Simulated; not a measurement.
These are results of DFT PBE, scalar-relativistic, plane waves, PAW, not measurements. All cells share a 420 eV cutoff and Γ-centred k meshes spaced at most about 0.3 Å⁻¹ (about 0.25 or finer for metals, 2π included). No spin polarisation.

Temperature and zero-point effects are left out.

Two relaxed structures of GeCl3:

A.

```xyz
8
Lattice="5.4953 0.0000 0.0000 0.0000 5.4953 0.0000 0.0000 0.0000 5.4953" Properties=species:S:1:pos:R:3 pbc="T T T"
Ge    0.0000    0.0000    0.0000
Ge    2.7476    2.7476    2.7476
Cl    1.3738    0.0000    2.7476
Cl    2.7476    4.1215    0.0000
Cl    4.1215    0.0000    2.7476
Cl    2.7476    1.3738    0.0000
Cl    0.0000    2.7476    4.1215
Cl    0.0000    2.7476    1.3738
```

B.

```xyz
8
Lattice="6.9577 0.0000 0.0000 -3.4788 6.0255 0.0000 0.0000 0.0000 6.1487" Properties=species:S:1:pos:R:3 pbc="T T T"
Ge    0.0000    0.0000    0.0000
Ge    0.0000    0.0000    3.0744
Cl    1.9545    0.0000    1.5372
Cl    0.9773    1.6926    4.6115
Cl   -0.9773    1.6926    1.5372
Cl    5.0032    0.0000    4.6115
Cl    2.5016    4.3329    1.5372
Cl   -2.5016    4.3329    4.6115
```

Question: Which would you expect to be lower, and how large is the difference?

Answer: B is lower, by 0.49 eV/atom. A has space group Pm-3n (No. 223), 20.7 Å³/atom and no gap on its mesh; B has space group P6_3/mcm (No. 193), 32.2 Å³/atom and no gap. Counting Cl atoms around Ge (those within 1.25 times the shortest such distance or 1.15 times the sum of covalent radii; the shortest distance is added where it is long for a bond), A has Ge 12 from 3.1 Å and B has Ge 6. In A, around Ge lie 12 Cl at 3.07 Å; around Cl lie 2 Cl at 2.75 Å, 4 Ge at 3.07 Å and 8 Cl at 3.37 Å. In B, around Ge lie 6 Cl at 2.49 Å and 2 Ge at 3.07 Å; Cl has 2 Ge at 2.49 Å. Both come from invented guesses.

Weakly bound directions are ill-defined at this level, which has no dispersion term (P6_3/mcm), and this can change margins and order among such cells. Cells relaxed within their symmetry can be saddle points.
